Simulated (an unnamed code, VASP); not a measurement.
BeSe: VASP beside the unnamed code

```xyz
2
Lattice="0.0636 2.5760 2.5760 2.5760 0.0636 2.5760 2.5760 2.5760 0.0636" Properties=species:S:1:pos:R:3 pbc="T T T"
Be    0.0072    0.0072    0.0072
Se    1.2967    1.2967    1.2967
```

Change from the starting cell: epitaxial_111 strain -2.7%.

Alike in both runs: task single point; functional PBE; k mesh 8 × 8 × 8; occupations fermi-dirac, width 0.02 eV; no spin polarisation.

```csv
,VASP,unnamed code
version,VASP 6.6.1,unnamed code
potentials or method,"VASP PAW PBE potentials, release 64 (Be, Se)","plane waves, PAW"
plane-wave cutoff (eV),520,420
valence electrons in the cell,8,18
```

|  | VASP | unnamed code | unnamed code less VASP |
| --- | --- | --- | --- |
| gap on the k mesh at the Fermi level (eV) | 2.41 | 2.43 | +0.013 |
| pressure (GPa) | 4.7 | 4.4 | -0.22 |
| largest component of the traceless stress (GPa) | 1.85 | 1.84 | -0.008 |
| rms of the force components (eV/Å) | 0.008 | 0.006 | -0.0021 |

Atom by atom the forces differ by 0.002 eV/Å (rms over components). The two sets of potentials don't hold the same shells in valence.

A k mesh can miss the band edges.

Cost of the runs:

|  | VASP | unnamed code |
| --- | --- | --- |
| wall time | not given | 1.2 s |
| run on | 1 core | 4 threads |
| processor | Intel Xeon Platinum 8175M (Skylake/Cascade Lake) | not recorded |
| launch command | `mpirun -np 1 vasp_std > vasp.out` | `dft run input.yaml --threads 4 --pin off --max-ram 3686MiB --backend cpu --events-out ev --progress --plain --runs-dir out` |

Each time is that of a single run on a host shared with other jobs, which can slow it. A time includes anything else that the run computed. The unnamed code was a development build.
